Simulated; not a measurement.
A crystal relaxed with r2SCAN in a PAW code has space group Pm-3m (No. 221) and a = 3.803 Å.

```csv
atom,site,x,y,z
Sr,1a,0.0000,0.0000,0.0000
Xx,1b,0.5000,0.5000,0.5000
O,3c,0.5000,0.0000,0.5000
```

r2SCAN gives an indirect gap of 0.95 eV, from R to Γ; the least direct gap is 1.71 eV at Γ. HSE06 gives an indirect gap of 2.01 eV, from R to Γ; the least direct gap is 2.74 eV at Γ. Meshes: r2SCAN 6×6×6, HSE06 4×4×4. r2SCAN's ε∞ is 4.3 in all directions.

**Question.** Which element is Xx?
A. Ge
B. Sn
C. Si
D. Pb

**Answer.** A. Xx is Ge: SrGeO₃ on the sites of the cubic perovskite structure (relaxed group Pm-3m). Around Sr lie 12 O at 2.69 Å; around Ge lie 6 O at 1.90 Å; around O lie 2 Ge at 1.90 Å and 4 Sr at 2.69 Å.

Calculated for a static, non-magnetic cell.

The runs are scalar-relativistic, without spin-orbit coupling.

The meshes of the hybrids are coarse, so their gaps aren't converged to the digits shown.

For a response run the program warns that the ground state's bands aren't all converged, so ε∞ carries an extra error.

Time and hardware: 7 timed runs behind this (inputs of 5 atoms) took 2.4 to 28 s of wall time each (median 10 s), on 2 threads of AMD EPYC 7R13 (Zen 3), plus one NVIDIA H100 GPU for 3 of the runs. The hosts were shared with other jobs. The program was a development build.
